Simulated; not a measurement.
**What DFT gives for RbGaCl3**

```
Ga Cl Rb
1.0
     8.09161    0.00000    0.00000
     0.00000    7.03103    0.00000
    -1.65292    0.00000    5.63793
Ga Cl Rb
2 6 2
Direct
  0.12050 0.25000 0.07380
  0.87950 0.75000 0.92620
  0.12560 0.25000 0.67610
  0.87440 0.75000 0.32390
  0.32330 0.00620 0.18780
  0.67670 0.50620 0.81220
  0.67670 0.99380 0.81220
  0.32330 0.49380 0.18780
  0.70570 0.25000 0.32570
  0.29430 0.75000 0.67430
```

The numbers come from plane-wave PAW DFT: PBEsol, no spin polarisation, 420 eV, 5×5×6 Γ-centred k points, fermi-dirac occupations (width 0.1 eV). Nothing was relaxed.

What does the stress say?

The pressure is -1.4 GPa (compression positive), so with the atoms held at these fractions the cell would first shrink; the forces are large, so a full relaxation may end otherwise. The principal stresses -2.1, -1.6, -0.7 GPa differ, so its shape would change too.

How is the charge shared?

Bader charges in e: Rb +0.87, Ga +1.00, Cl -0.62. In the mean Ga gives up most and Cl takes most.

Is there a gap?

It is a metal, with about 6.6 states/eV a cell as the mean within 0.25 eV of the Fermi level, mostly Cl p (40 %), Ga s (36 %) and Ga p (20 %).

What do density and ELF say about some of the short contacts?

Ga–Cl at 2.34 Å: least valence density 0.47 e/Å³ and ELF 0.35 there. Rb–Cl at 3.43 Å: least valence density 0.06 e/Å³ and ELF 0.04 there. Rb–Ga at 4.03 Å: least valence density 0.02 e/Å³ and ELF 0.02 there, so no covalent bond. Both are smooth PAW fields, read partly inside the augmentation spheres.

What is the formation energy?

-1.24 eV an atom against the elements' usual phases (free molecules for gases, crystals otherwise, with no correction for O₂ or N₂), so it is bound against them; other compounds may still compete. Relaxing would lower it.

Which atom feels the largest force, and which way?

The largest is on Ga2 (and as large on other atoms): 1.22 eV/Å, components (-1.21, 0.00, 0.15). It makes 54° with the line to a nearest neighbour, Cl6 at 2.34 Å.

Origin: a known structure type with other elements, at an estimated volume, so it need not be a known compound. Caveats: many states at the Fermi level without spin polarisation, so a magnetic state may lie lower; the Fermi level lies in a narrow band between gaps, which spin or distortion may split.

Time and hardware: the run behind this (10 atoms in its input) took 82 s of wall time on one thread (processor not recorded). The program was a development build.
